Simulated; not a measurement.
## Yb, bcc: geometry optimisation

The calculation used DFT, BLYP, plane waves (420 eV) with PAW, scalar-relativistic. (PAW data from PBE, frozen cores regenerated.)

k-point mesh 10×10×10, Fermi-Dirac smearing 0.1 eV, no spin polarisation. Cell and atoms relax.

Starting structure:

```
Yb
1.0
    -2.17720    2.17720    2.17720
     2.17720   -2.17720    2.17720
     2.17720    2.17720   -2.17720
Yb
1
Direct
  0.00000 0.00000 0.00000
```

What cell does the relaxation end in?

Im-3m with a = 4.174 Å; 36.36 Å³ per atom against 41.28 at the start (-11.9 %).

How much energy does the relaxation gain?

30.5 meV per atom.

Path of the relaxation (the plane waves are chosen anew near the end, which can shift the energy a little):

```
step  E − E(final) (meV/atom)  V (Å³/atom)  P (GPa)  max force (eV/Å)
   0                    30.54       41.281    -1.73             0.000
   1                    13.52       39.536    -1.26             0.000
   2                    -0.49       35.516     0.44             0.000
   3                    -1.25       36.355     0.00             0.000
   4                     0.00       36.355    -0.05             0.000
```

Timing: the BLYP relaxation behind this took 4.9 s of wall time on 2 threads of Arm Neoverse V1. The host was shared, so the time is rough. The program was a development build.
